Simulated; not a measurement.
The calculation used DFT PBE, scalar-relativistic, plane waves, PAW, and for the lanthanide a 4f-in-core norm-conserving potential. Settings: cutoff 690 eV, Γ-centred meshes spaced at most about 0.3 Å⁻¹, and about 0.25 Å⁻¹ or finer for metals (2π included), Gaussian smearing. No spin polarisation in the final relaxations.

These are static total energies at zero pressure. All come from trial cells, and lower structures may exist.

**Question.** Which of these relaxed structures of HoAlTe₃ is the lowest in energy?
A.

```
CELL_PARAMETERS angstrom
6.30893 0.00000 0.00000
-3.15446 5.46369 0.00000
0.00000 0.00000 5.47403
ATOMIC_POSITIONS crystal
Ho 0.00000 0.00000 0.00000
Al 0.00000 0.00000 0.50000
Te 0.50000 0.00000 0.50000
Te 0.00000 0.50000 0.50000
Te 0.50000 0.50000 0.50000
```

B.

```
CELL_PARAMETERS angstrom
5.31514 0.00000 0.00000
0.00000 5.31514 0.00000
0.00000 0.00000 5.31514
ATOMIC_POSITIONS crystal
Ho 0.00000 0.00000 0.00000
Al 0.50000 0.50000 0.50000
Te 0.50000 0.50000 0.00000
Te 0.00000 0.50000 0.50000
Te 0.50000 0.00000 0.50000
```

C.

```
CELL_PARAMETERS angstrom
5.73716 0.00000 0.00000
0.00000 3.21311 5.29429
0.00000 -3.21311 5.29429
ATOMIC_POSITIONS crystal
Ho 0.00000 0.44123 0.44123
Al 0.50000 0.21411 0.21411
Te 0.00000 0.43859 0.94662
Te 0.50000 0.47115 0.47115
Te 0.00000 0.94662 0.43859
```

D.

```
CELL_PARAMETERS angstrom
3.59137 2.07348 4.24765
-3.59137 2.07348 4.24765
0.00000 -4.14696 4.24765
ATOMIC_POSITIONS crystal
Ho 0.00000 0.00000 0.00000
Al 0.50000 0.50000 0.50000
Te 0.00000 0.00000 0.50000
Te 0.50000 0.00000 0.00000
Te 0.00000 0.50000 0.00000
```

**Answer.** C. It has space group Amm2 (No. 38); the next, B, with the cubic perovskite type, space group Pm-3m (No. 221), lies 197 meV/atom higher. Counting Te atoms around Al and Ho (those within 1.25 times the shortest such distance or 1.15 times the sum of covalent radii, 1.27 where that leaves under three; a plus sign parts nearer from farther groups), the lowest has Ho 6, Al 1+4 and the next has Ho 12, Al 6.

These runs have no spin–orbit coupling, which can matter for Te. Cells relaxed within their symmetry can be saddle points. Some candidate types were left out of the draw beforehand, so a known form may be missing.

The lanthanide is trivalent by construction, without f bands, f moments or other valences.

Cost: 4 of the runs behind this (PBE cell relaxation; inputs of 5 atoms) needed 92 s to 18 min of wall time each, on one thread of Arm Neoverse V1. Launch command: `dft run input.yaml --threads 1 --pin off --max-ram 2560MiB --backend cpu --events-out ev --progress --plain --runs-dir out`. The hosts were shared, and the program was a development build.
